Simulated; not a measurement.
**Structures of Cs3Al: which is lowest?**

Plane-wave DFT with scalar-relativistic PAW potentials, cutoff 420 eV, Γ-centred meshes chosen by cell and gap, Gaussian smearing with energies taken to zero width. Every cell was relaxed (cell and atoms) in a run of its own, within the symmetry of its start. Functional: PBE.

Relaxed structures (starts from databases or built by putting these elements on another compound's sites):
A. P6_3/mmc, 8 atoms in the computed cell, a = 7.005 Å, c = 12.501 Å; sites (symmetry × multiplicity) Cs -6m2 × 2 + 3m. × 4, Al -6m2 × 2; start: built
B. Pm-3m, 4 atoms in the computed cell, a = 6.414 Å; sites (symmetry × multiplicity) Cs 4/mm.m × 3, Al m-3m × 1; start: built
C. I4/mmm, 4 atoms in the computed cell, a = 6.941 Å, c = 10.028 Å; sites (symmetry × multiplicity) Cs -4m2 × 4 + 4/mmm × 2, Al 4/mmm × 2; start: built

Question: Rank them by energy. Could pressure change the order?

Answer:
```tsv
structure	group	E − E(lowest) (meV/atom)	V (Å³/atom)	gap on mesh (eV)
A	P6_3/mmc	0.0	66.41	0.00
C	I4/mmm	55	60.39	0.00
B	Pm-3m	86	65.97	0.00
```

A is lowest, 55 meV/atom under C. C is denser by 6.03 Å³/atom, so pressure favours it: ΔE/ΔV, with ΔE in eV and 1 eV/Å³ = 160.2 GPa, gives about 1.4 GPa for equal enthalpy if both cells were rigid, a rough figure since the two compress differently. Other structures may lie lower than all of these, and vibrations aren't counted.

Spin-orbit coupling is left out, which matters for the bands of heavy elements.

Cost: 3 timed runs behind this (PBE cell relaxation; inputs of 4 to 8 atoms) took 26 s to 6.6 min of wall time each, on one thread of AMD EPYC 7R43 (Zen 3) or Arm Neoverse V1. Launch command: `dft run input.yaml --threads 1 --pin off --max-ram 2560MiB --backend cpu --events-out ev --progress --plain --runs-dir out`. The hosts were shared with other jobs. The program was a development build.
